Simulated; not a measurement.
## Si started on an As site in zincblende GaAs, 64 atoms, charge −2

All numbers come from an electronic-structure code (PAW, plane waves, no spin–orbit coupling) at the single k point (¼, ¼, ¼) without its symmetry partners. The atoms were relaxed with PBEsol in a fixed cell; other functionals are single points on those atoms unless said otherwise. The valence top and gap of the host come from its small cell on a dense mesh, with the band extrema sought between the mesh points, lined up by the mean potential, PBEsol gap 0.42 eV, r²SCAN gap 0.99 eV. The charge correction uses an assumed dielectric constant of 12.9.

Cell: a = 11.320 Å, b = 11.320 Å, c = 11.320 Å, α = 90.00°, β = 90.00°, γ = 90.00°.

Nearest atoms after relaxation, from the placed atom (for vacancies from the middle of the vacant sites): Ga at 2.37 Å, Ga at 2.37 Å, Ga at 2.37 Å, Ga at 2.38 Å.

Chemical potentials μ are those of reference phases of the elements at zero temperature by the same functional (the usual solids, diamond for C, grey Sn, and the molecules H2, N2, O2, F2, Cl2, Br2 and S8).

```tsv
functional	E(defect) − E(host) − Σ nμ + q·E_VBM (eV)	monopole (eV)	alignment (eV)	formation energy at E_F = VBM (eV)	moment (μB)	wall time, shared host
PBEsol	2.12	0.56	0.03	2.71	0.7	5.9 s on NVIDIA GB200 (relaxation)
r²SCAN	2.93	0.56	0.03	3.52	1.0	8.9 s on NVIDIA GB200
```

Problem. How does the monopole term follow by hand for this cubic cell?

Solution. q²·α·e²/(4πε₀)/(2εL) with the Madelung constant α = 2.837 and e²/4πε₀ = 14.40 eV·Å: 4 × 2.837 × 14.40 / (2 × 12.9 × 11.320) = 0.56 eV.

r²SCAN one-electron levels near the gap (the ten most localised at most), from the host's valence top, not corrected for the charge's images:

| level (eV) | spin | filling | atoms sharing it | element of the atom with most weight |
| --- | --- | --- | --- | --- |
| -0.23 | down | 1.00 | 45.7 | spread |
| -0.23 | down | 1.00 | 45.7 | spread |
| -0.23 | up | 1.00 | 45.9 | spread |
| -0.23 | up | 1.00 | 45.9 | spread |

The charge may sit partly in a band of the host, at the cell's one k point and not at the band edge; then the formation energy is too high and the charge correction doesn't apply as it stands.

All elements are taken at their own reference at once; growth conditions shift these energies, within the limits that competing phases set.

One k point and a cell of this size can leave errors of several tenths of an eV in such numbers.

Silicon has one valence electron fewer than the arsenic it replaces, so a single added electron completes the bonds to gallium and gives the familiar shallow acceptor. The second electron finds no bonding state left and probably enters the conduction band. The r²SCAN moment of 1.0 μB fits one such unpaired electron and is no sign of a localised defect spin. The smaller PBEsol moment suggests partial occupation of both spin channels.

The formation energy rises from 2.71 eV in PBEsol to 3.52 eV in r²SCAN, while the correction terms are identical. An electron placed above the gap costs more when the gap is wider, which probably accounts for much of the rise, though the elemental references may also contribute. The Si–Ga distances of 2.37 to 2.38 Å are slightly shorter than the host's Ga–As bond, as expected from silicon's smaller covalent radius.

The results therefore give no support for a deep, doubly negative acceptor. Silicon's preference between the arsenic and gallium sites, which governs its amphoteric doping, remains untested here.
